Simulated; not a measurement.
EuCl$_{2}$ in the program, relaxation

The command:

```bash
dft run input.yaml --threads 2 --pin off --max-ram 4096MiB --backend cpu --events-out ev --progress --plain --runs-dir out
```

The input file (plane waves):

```yaml
crystal:
  lattice:
    - [3.43427992, 3.43427992, 0.0]
    - [-3.43427992, 3.43427992, 0.0]
    - [0.0, 0.0, 6.86855983]
  atoms:
    - { symbol: Eu, position: [0.0, 0.0, 0.0], spin: 7.0 }
    - { symbol: Eu, position: [0.5, 0.5, 0.5], spin: 7.0 }
    - { symbol: Cl, position: [0.5, 0.0, 0.25] }
    - { symbol: Cl, position: [0.0, 0.5, 0.75] }
    - { symbol: Cl, position: [0.5, 0.0, 0.75] }
    - { symbol: Cl, position: [0.0, 0.5, 0.25] }
kpoints:
  mp_grid: { grid: [5, 5, 4], shift: [0, 0, 0] }
magnetization:
  spin_polarized: true
scf:
  occupations: { method: fermi_dirac, width: 0.0723 }
  lower_state_search: "off"
hamiltonian:
  pseudopotentials: { kind: paw }
  xc: r2scan
basis:
  ecutwfc: 500
  fft_grid_basis: typed
relax:
  max_steps: 60
  cell: { p_target: 0.0 }
  f_tol: 0.03
output:
  forces: true
  stress: true
  eigenvalues: true
  bader: true
  populations: true
  elf: true
  write_potential: true
  volumetric_format: npy
  dos:
    e_range: [-12, 8]
    de: 0.05
    projected: { site_lists: { Cl: [Cl], Eu: [Eu] } }
  write_density: true
checkpoint:
  read: saved_state
```

Origin of the cell: a known structure type with other elements, at an estimated volume, so it need not be a known compound.

The saved state is a converged single point of the same cell, with its larger moments on Eu1 up, Eu2 up.

Steps («new basis» is an SCF on plane waves selected anew at the same cell):

```tsv
step	ΔF (meV/atom)	max force component (eV/Å)	P (GPa)	volume (Å³)	SCF iterations	step was
1	0.0	0.000	1.41	162.02	7	accepted
2	-3.4	0.000	-0.24	168.52	11	accepted
3	-3.6	0.000	-0.01	167.55	9	accepted
4	-3.9	0.000	0.00	167.55	9	new basis
```

Step 1, with forces in eV/Å:

```xyz
6
Lattice="3.434 3.434 0.000 -3.434 3.434 0.000 0.000 0.000 6.869" Properties=species:S:1:pos:R:3:forces:R:3 pbc="T T T" step=1
Eu    0.000    0.000    0.000    0.000    0.000    0.000
Eu    0.000    3.434    3.434    0.000    0.000    0.000
Cl    1.717    1.717    1.717    0.000    0.000    0.000
Cl   -1.717    1.717    5.151    0.000    0.000    0.000
Cl    1.717    1.717    5.151    0.000    0.000    0.000
Cl   -1.717    1.717    1.717    0.000    0.000    0.000
```

Step 2, with forces in eV/Å:

```xyz
6
Lattice="3.480 3.480 0.000 -3.480 3.480 0.000 0.000 0.000 6.959" Properties=species:S:1:pos:R:3:forces:R:3 pbc="T T T" step=2
Eu    0.000    0.000    0.000    0.000    0.000    0.000
Eu    0.000    3.480    3.480    0.000    0.000    0.000
Cl    1.740    1.740    1.740    0.000    0.000    0.000
Cl   -1.740    1.740    5.219    0.000    0.000    0.000
Cl    1.740    1.740    5.219    0.000    0.000    0.000
Cl   -1.740    1.740    1.740    0.000    0.000    0.000
```

Step 4, with forces in eV/Å:

```xyz
6
Lattice="3.473 3.473 0.000 -3.473 3.473 0.000 0.000 0.000 6.946" Properties=species:S:1:pos:R:3:forces:R:3 pbc="T T T" step=4
Eu    0.000    0.000    0.000    0.000    0.000    0.000
Eu    0.000    3.473    3.473    0.000    0.000    0.000
Cl    1.736    1.736    1.736    0.000    0.000    0.000
Cl   -1.736    1.736    5.209    0.000    0.000    0.000
Cl    1.736    1.736    5.209    0.000    0.000    0.000
Cl   -1.736    1.736    1.736    0.000    0.000    0.000
```

| Item | Value |
| --- | --- |
| Free energy lowered by | 3.9 meV/atom |
| Volume change | 3.41 % |
| Final pressure | 0.00 GPa |
| Relaxation steps listed | 4 |
| Formation energy (elements under the same functional, gases as molecules, uncorrected) | -2.765 eV/atom |
| Site moments at the end (small spheres, which read low) | Eu1 +6.9, Eu2 +6.9 μB |
| Total moment | 14.00 μB |

Caveats: f shells without a U or exact exchange are poorly placed; no spin-orbit coupling, though heavy elements are present; the relaxation held the start's symmetry, so the end may be a saddle point.

The run took 95 s of wall time on 2 CPU thread(s) of a shared host, from a saved density.
